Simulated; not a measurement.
The system is CrF2.

```
Cr F
1.0
     3.03648    0.00000    0.00000
    -1.51824    2.62967    0.00000
     0.00000    0.00000    4.89848
Cr F
1 2
Cartesian
  0.0000 0.0000 0.0000
  0.0000 1.7531 1.2344
  1.5182 0.8766 3.6641
```

Measurements of this composition are mostly on another form, of space group No. 14.

Base run:

```yaml
Program: an electronic-structure code
Functional: LDA
Potentials_or_basis: built-in PAW
Cutoff: 420 eV
Density_cutoff: 1680 eV
k_mesh: 7 × 7 × 5
Occupations: fermi-dirac, width 0.05 eV
Spin: collinear spin, ferromagnetic start
Starting_moments: "[3.0, 0.0, 0.0] μB"
```

Its results: band gap on the k mesh none (metal or under the smearing width); pressure -8.2 GPa; net moment 4.00 μB per cell; site moments Cr +3.22; F +0.07 μB; largest force 1.584 eV/Å.

Problem. The run is repeated on the same cell with these changes: functional from LDA to BLYP. What comes out?

Solution. Band gap on the k mesh none (metal or under the smearing width); pressure 3.9 GPa; net moment 4.00 μB per cell; site moments Cr +3.25; F +0.08 μB; largest force 1.003 eV/Å.

BLYP binds less tightly than LDA, so the same cell stands under more pressure.

Caveats: a cell with one magnetic atom can't hold antiferromagnetic order, which such compounds often take; semilocal functionals often make such compounds metallic where correlation or magnetic order opens a gap, which also shifts bond lengths; the PAW data sets come from PBE, with cores solved anew for the run's functional, which leaves a small shift of forces and pressure; forces of over 1 eV/Å show positions far from the minimum, so gaps and moduli don't describe the material at rest (some runs); the potentials were made for another functional, which shifts forces and pressure (some runs).

Not every run made on this cell is shown here.

Wall time of the runs with 3 atoms in the input: BLYP band structure, 3.8 s; LDA band structure, 4.5 s. They ran on 2 threads of Arm Neoverse V2. Launch command: `dft run input.yaml --threads 2 --pin off --max-ram 5632MiB --backend cpu --events-out ev --progress --plain --runs-dir out`. This isn't a like-for-like benchmark. The hosts were shared, and the program was a development build.
